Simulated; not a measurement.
The calculation used DFT PBE, scalar-relativistic, plane waves, PAW. Settings: cutoff 420 eV, Γ-centred meshes spaced at most about 0.3 Å⁻¹, and about 0.25 Å⁻¹ or finer for metals (2π included), Gaussian smearing. No spin polarisation in the final relaxations.

All energies are static (0 K, no zero-point motion).

Compare these two cells of TaNO, each relaxed at this level.

A.

```xyz
3
Lattice="3.3862 0.0000 0.0000 -1.6931 2.9326 0.0000 0.0000 0.0000 3.0427" Properties=species:S:1:pos:R:3 pbc="T T T"
Ta    0.0000    1.9550    1.5213
N     0.0000    0.0000    0.0000
O     1.6931    0.9775    1.5213
```

B.

```xyz
6
Lattice="3.5838 0.0000 0.0000 -1.7919 3.1036 0.0000 0.0000 0.0000 5.0792" Properties=species:S:1:pos:R:3 pbc="T T T"
Ta    0.0000    2.0691    3.8094
Ta    1.7919    1.0345    1.2698
N     0.0000    2.0691    1.2698
N     1.7919    1.0345    3.8094
O     0.0000    0.0000    2.5396
O     0.0000    0.0000    0.0000
```

Task: Which is lower in energy, and by how much?

Result: A is lower, by 92 meV/atom. A has space group P-6m2 (No. 187), 10.1 Å³/atom and no gap on its mesh; B has space group P6_3/mmc (No. 194), 9.4 Å³/atom and no gap. Counting N or O atoms around Ta (for each partner element, those within 1.25 times its shortest distance or 1.15 times the sum of covalent radii, where it is the nearest in units of that sum or under 1.3; a plus sign parts groups by distance over the sum of covalent radii), A has Ta 3+6 and B has Ta 3+8. The lower one is the more open, so pressure narrows the difference. Both come from invented guesses. A third cell relaxed alike, in P4/mmm, lies 0.51 eV/atom below the lower of the two. The part of the Crystallography Open Database at hand lists TaNO in space groups No. 12, 14, 191; no cell shown has one of them.

These runs have no spin–orbit coupling, which can matter for Ta. The zero gap of P6_3/mmc may come from the functional, which often closes small gaps. Cells relaxed within their symmetry can be saddle points.

Cost: 3 of the runs behind this (PBE cell relaxation; inputs of 3 to 6 atoms) took 41 s to 2.2 min of wall time each, on one thread of Arm Neoverse V2 or Intel Xeon at 2.7 GHz. Launch command of the longest: `dft run input.yaml --threads 1 --pin off --max-ram 2560MiB --backend cpu --events-out ev --progress --plain --runs-dir out`. The hosts were shared with other jobs. The program was a development build.
